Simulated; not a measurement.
Structure: Ca₃SiO built on the antiperovskite prototype, at its r2SCAN minimum. Space group Pm-3m (No. 221), cubic; a = 4.696 Å in the conventional setting, 20.71 Å³ an atom. Around Si lie 12 Ca at 3.32 Å; around O lie 6 Ca at 2.35 Å; around Ca lie 2 O at 2.35 Å and 4 Si at 3.32 Å.

3 runs of a PAW code on this cell differ in the functional (and in the settings that go with it). Levels are in eV from each run's valence top; v1 is the last filled band, c1 the first empty one.

Run A, mean stress +0.3 GPa (compression positive):
```
point     v5     v3     v1    c1    c2    c3
    Γ  -5.16   0.00   0.00  0.48  0.48  1.49
    X  -5.28  -3.41  -0.90  1.69  2.20  3.26
    M  -6.47  -2.44  -1.06  2.25  2.95  2.95
```

Run B, mean stress 0.0 GPa (compression positive):
```
point     v5     v3     v1    c1    c2    c3
    Γ  -4.51   0.00   0.00  0.18  0.18  1.00
    X  -4.63  -3.12  -0.88  1.33  1.61  2.98
    M  -5.75  -2.24  -1.06  2.13  2.46  2.46
```

Run C, mean stress -4.0 GPa (compression positive):
```
point     v5     v3     v1    c1    c2    c3
    Γ  -4.34  -0.15   0.00  0.00  0.00  0.53
    X  -4.48  -3.12  -0.93  1.01  1.06  2.43
    M  -5.64  -2.19  -1.08  1.60  1.96  1.96
```

Q: Match the runs to LDA, r2SCAN, HSE06.

A: A is HSE06, B is r2SCAN, C is LDA. In order of the gap: LDA none (overlap 0.07), r2SCAN 0.18, HSE06 0.48 eV.

No spin polarisation. The prototype was imposed, so other structures may be more stable.

The program warns that its thresholds are loose for a hybrid's stress.

Where bands overlap, v1 and c1 are numbered by the electron count and aren't everywhere filled or empty.

Gaps or overlaps of about a tenth of an eV are at the limit of these meshes: between the points read a gap can be smaller or closed.

The meshes of the hybrids are coarse, so their gaps aren't converged to the digits shown.

Run times: 6 timed runs behind this (inputs of 5 atoms) took 1.3 to 13 s of wall time each (median 5.1 s), on 2 threads of AMD EPYC 7R13 (Zen 3), plus one NVIDIA H100 GPU for one of the runs. Among them: LDA single point, 1.3 s on 2 threads; r2SCAN single point, 3.5 s on 2 threads; r2SCAN relaxation, 10 s on 2 threads; HSE06 single point, 13 s on one NVIDIA H100 GPU, with 2 threads. This isn't a like-for-like benchmark. The hosts were shared with other jobs. The program was a development build.
